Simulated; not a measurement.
TiTe: from a trial structure to a relaxed crystal

Theory: DFT PBE, scalar-relativistic, plane waves, PAW. Cutoff 420 eV, Γ-centred k mesh, Gaussian smearing, no spin polarisation in the final step.

The start puts TiTe on the AuCd (B19) structure type (Pmma, No. 51), with Ti in place of Cd, Te in place of Au, at a guessed volume.

```yaml
crystal:
  lattice:
    - [4.94773, 0.00000, 0.00000]
    - [0.00000, 3.27423, 0.00000]
    - [0.00000, 0.00000, 5.05167]
  atoms:
    - { symbol: Ti, position: [0.75000, 0.00000, 0.68700] }
    - { symbol: Ti, position: [0.25000, 0.00000, 0.31300] }
    - { symbol: Te, position: [0.75000, 0.50000, 0.18800] }
    - { symbol: Te, position: [0.25000, 0.50000, 0.81200] }
```

Steps on the 4×6×4 mesh (4 atoms). 6 of 7 steps are shown, and the free energy counts from the last. Trial steps that were taken back and renewals of the plane-wave basis can be among the rows.

| step | ΔF (meV/atom) | V (Å³/atom) | P (GPa) | largest force component (eV/Å) |
| --- | --- | --- | --- | --- |
| 1 | 213.7 | 20.46 | 1.19 | 1.912 |
| 2 | 58.0 | 20.64 | -0.61 | 0.609 |
| 3 | 19.2 | 20.07 | 1.50 | 0.333 |
| 4 | 8.1 | 20.29 | -0.03 | 0.215 |
| 5 | 0.0 | 20.07 | 0.26 | 0.016 |
| 7 | 0.0 | 20.15 | -0.15 | 0.001 |

A final relaxation ran on a 16×16×16 mesh. The relaxed crystal, Pm-3m (No. 221):

```
Ti Te
1.0
     3.42708    0.00000    0.00000
     0.00000    3.42708    0.00000
     0.00000    0.00000    3.42708
Ti Te
1 1
Cartesian
  1.7135 1.7135 1.7135
  0.0000 0.0000 0.0000
```

| Quantity | Value |
| --- | --- |
| Volume per atom | 20.13 Å³ |
| Density | 7.24 g/cm³ |
| Energy over the elements | -0.43 eV/atom |
| Gap on the 16×16×16 mesh | 0 eV (a metal) |

The zero of energy is the elements' standard structures at the same level; no fitted shifts are applied.

The final run used a 16×16×16 mesh on its 2-atom cell and 0.10 eV smearing. The k mesh leaves about 4 meV/atom of noise in metals. Spin–orbit coupling is left out.

A structure relaxed within its symmetry needn't be a true minimum.

Cost: 3 runs of about 1.4 core-minutes in all, on Arm Neoverse V1 (shared hosts).